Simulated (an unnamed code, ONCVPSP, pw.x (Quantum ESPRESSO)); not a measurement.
Equation-of-state test of one ONCV potential (Si)

* Element: silicon
* Generator: ONCVPSP 4.0.1.1 (patched build)
* Type: optimised norm-conserving Vanderbilt (ONCV)
* Functional: LDA (Perdew-Wang 92)
* Relativity: scalar-relativistic
* Frozen core: [Ne]
* Valence charge: 4
* Reference configuration: 3s2 (charge +2)
* Partial waves: 3s: rc 1.65 bohr, ncon 4, nbas 8, qcut 3.3 1/bohr, 2 projectors, debl 3.7 Ha; p scattering state at 0.29 Ha: rc 1.45 bohr, ncon 3, nbas 7, qcut 6.5 1/bohr, 3 projectors, debl 3.2 Ha; d scattering state at 0.05 Ha: rc 1.40 bohr, ncon 5, nbas 8, qcut 6.7 1/bohr, 1 projector
* Local potential: polynomial inside 1.05 bohr (lpopt 4, dvloc0 4 Ha)
* Core correction: none

In the p channel the program set the typed energies aside and used 0.050, 3.250, 6.450 Ha.

Atomic tests: cutoffs needed: 26 Ha and 58 Ha (the cutoffs (Ha) at which the residual kinetic energy of the hardest occupied pseudo-wave falls to 1 and 0.1 mHa per electron); ghost test: ghosts flagged at negative energy: p at -8.7 eV (the flag in p may be a real empty level of the ion); GHOST(+) flagged for s at 175.3 eV; a true bound ghost makes a file unfit for plane-wave use; largest excitation error: +299 meV (all-electron minus pseudo) for 3s2 3p2, out of 4 test configurations.

Crystal test: diamond Si in pw.x 7.5, no spin, 9³ k-points, Fermi–Dirac smearing 0.01 Ry, cutoffs 135/540 Ry. The reference is all-electron LAPW (unnamed code) with the same functional, mesh and smearing; V0 and B0 come from Birch–Murnaghan fits to the pressures at five volumes. Errors are pseudo minus all-electron; Δ is the rms difference of the E(V) curves that follow from these fits, minima aligned, over ±6 % about the mean V0. Mesh and smearing are coarse, so the numbers serve the comparison and aren't converged zero-temperature values; the lattice is a test structure that the element need not adopt.

```
V (Å³/atom)  P all-electron (GPa)  P pseudo (GPa)
     18.709                  5.46            0.93
     19.202                  2.53           -1.69
     19.694                 -0.03           -3.98
     20.186                 -2.29           -5.98
     20.679                 -4.26           -7.73
```

All-electron: a0 = 5.400 Å (V0 = 19.69 Å³/atom), B0 = 96.2 GPa.

Pseudopotential: mean pressure error (GPa): -3.97; a0 (Å): 5.325; a0 error (%): -1.39; B0 error (%): +6.7; Δ (meV/atom): 17.6. This is a poor potential for the solid. Note: ghosts flagged at negative energy: p at -8.7 eV (the flag in p may be a real empty level of the ion); GHOST(+) flagged for s at 175.3 eV. A true bound ghost makes a file unfit for plane-wave use.

Question: At the middle volume, how do free energy and pressure move when the wave cutoff is lowered (ecutrho kept at four times it)?

Answer:

```json
{"cutoff (Ry)": "61", "shift of F (meV/atom)": "+106.4", "shift of P (GPa)": "-0.92"}
{"cutoff (Ry)": "81", "shift of F (meV/atom)": "+39.6", "shift of P (GPa)": "-0.14"}
{"cutoff (Ry)": "108", "shift of F (meV/atom)": "+19.9", "shift of P (GPa)": "-0.61"}
```

The run at the middle volume (35 k-points, 10 iterations) took about 2.1 min on one core of a shared host (Neoverse-N1, 64 threads, 124 GiB, load 51).
